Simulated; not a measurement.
Molecular dynamics on a 2×2×1 supercell (16 atoms) of GaBi₂B (ordering on zincblende), relaxed with r2SCAN. Forces come from r2SCAN: Langevin thermostat and barostat (NPT), 1000 K, steps of 1.5 fs. Computed, non-magnetic; the trajectory is short and the cell small, so nothing here is a converged average. The structure comes from a prototype and may be hypothetical.

```yaml
crystal:
  lattice:
    - [8.339531251, 0.0, 0.0]
    - [0.0, 8.339531251, 0.0]
    - [0.0, 0.0, 6.0237586495]
  atoms:
    - { symbol: B, position: [0.0, 0.0, 0.0] }
    - { symbol: Bi, position: [0.0, 0.25, 0.2188854093] }
    - { symbol: Ga, position: [0.25, 0.25, 0.5] }
    - { symbol: Bi, position: [0.25, 0.0, 0.7811145907] }
    - { symbol: B, position: [0.0, 0.5, 0.0] }
    - { symbol: Bi, position: [0.0, 0.75, 0.2188854093] }
    - { symbol: Ga, position: [0.25, 0.75, 0.5] }
    - { symbol: Bi, position: [0.25, 0.5, 0.7811145907] }
    - { symbol: B, position: [0.5, 0.0, 0.0] }
    - { symbol: Bi, position: [0.5, 0.25, 0.2188854093] }
    - { symbol: Ga, position: [0.75, 0.25, 0.5] }
    - { symbol: Bi, position: [0.75, 0.0, 0.7811145907] }
    - { symbol: B, position: [0.5, 0.5, 0.0] }
    - { symbol: Bi, position: [0.5, 0.75, 0.2188854093] }
    - { symbol: Ga, position: [0.75, 0.75, 0.5] }
    - { symbol: Bi, position: [0.75, 0.5, 0.7811145907] }
kpoints:
  mp_grid: { grid: [2, 2, 2] }
hamiltonian:
  xc: r2scan
scf:
  occupations: { method: fermi_dirac, width: 0.086 }
md:
  ensemble: npt_langevin
  temperature: 1000
  timestep: 1.5
  n_steps: 30
  initial_velocities: maxwell_boltzmann
  seed: 1447
```

Command: `dft run input.yaml --threads 4 --pin off --max-ram 3686MiB --backend cpu --events-out ev --progress --plain --runs-dir out`. It ended after 7.6 min on 4 threads of Arm Neoverse V1 (shared host), load about 0.6 per core; peak host memory 2.6 GiB.

```tsv
step	t (fs)	T (K)	free energy F from step 0 (meV/atom)	kinetic energy (meV/atom)	pressure (GPa)	volume (Å³/atom)	largest force (eV/Å)
0	0	938	0.0	121.2	1.07	26.18	0.11
1	1.5	961	0.6	124.3	1.09	26.18	0.21
2	3	902	2.1	116.5	1.10	26.17	0.35
3	4.5	872	4.3	112.7	1.12	26.17	0.49
4	6	909	7.4	117.5	1.17	26.18	0.64
5	7.5	781	11.0	100.9	1.12	26.19	0.78
6	9	696	14.9	90.0	1.09	26.21	0.92
7	10.5	692	19.0	89.4	1.10	26.23	1.06
8	12	701	23.7	90.6	1.12	26.26	1.21
9	13.5	639	28.6	82.5	1.11	26.29	1.36
10	15	647	33.2	83.7	1.14	26.30	1.50
11	16.5	647	37.7	83.6	1.18	26.32	1.65
12	18	608	41.9	78.6	1.19	26.33	1.78
13	19.5	589	45.8	76.2	1.19	26.35	1.90
14	21	510	49.0	65.9	1.15	26.38	1.99
15	22.5	555	51.3	71.7	1.16	26.40	2.08
16	24	559	53.3	72.3	1.13	26.43	2.18
17	25.5	529	55.0	68.4	1.06	26.47	2.28
18	27	579	56.2	74.8	1.02	26.51	2.38
19	28.5	540	57.0	69.8	0.94	26.54	2.47
20	30	525	57.2	67.9	0.88	26.56	2.54
21	31.5	587	57.0	75.9	0.84	26.59	2.61
22	33	621	56.9	80.3	0.78	26.62	2.67
23	34.5	552	56.8	71.3	0.68	26.65	2.73
24	36	573	56.6	74.1	0.62	26.67	2.81
25	37.5	596	56.1	77.0	0.56	26.70	2.88
26	39	611	55.2	79.0	0.49	26.72	2.95
27	40.5	673	54.1	87.0	0.42	26.75	3.00
28	42	669	53.1	86.5	0.32	26.78	3.03
29	43.5	619	52.5	80.0	0.21	26.82	3.04
```

The temperature starts at 938 K, is lowest at step 14 (510 K, 21 fs) and ends at 619 K. The thermostat hasn't had time to restore it. The atoms start on their lattice sites with kinetic energy alone, so much of it first passes into potential energy. The job's limit cut the run after 29 of 30 steps.

Positions (Å) and forces (eV/Å) at step 29:
```
cell (Å): 8.406 0.000 0.000; 0.000 8.406 0.000; 0.000 0.000 6.072
B   -0.075   0.051  -0.045     0.622  -0.233   0.343
Bi   0.053   2.054   1.363    -0.265   0.210   0.017
Ga   2.197   2.209   3.076    -0.143  -0.440  -0.187
Bi   2.196   0.066   4.790    -1.227  -0.056  -0.832
B   -0.030   4.106  -0.024    -0.212   0.255   0.338
Bi   0.141   6.327   1.360    -2.529  -0.048  -1.694
Ga   1.951   6.311   3.018     1.608   0.951   1.215
Bi   1.997   4.320   4.697    -0.085  -0.754   0.438
B    4.107  -0.078   0.008     0.664  -0.235   0.330
Bi   4.208   1.995   1.258     0.001   0.471   0.192
Ga   6.262   2.072   3.106     0.220   0.820  -0.691
Bi   6.259   0.056   4.736    -0.067  -1.100   0.365
B    3.981   4.099  -0.054     0.748   0.297   0.229
Bi   4.053   6.232   1.325     0.988  -0.133   0.084
Ga   6.322   6.269   3.026    -0.172   0.484  -0.558
Bi   6.236   4.262   4.745    -0.151  -0.490   0.410
```
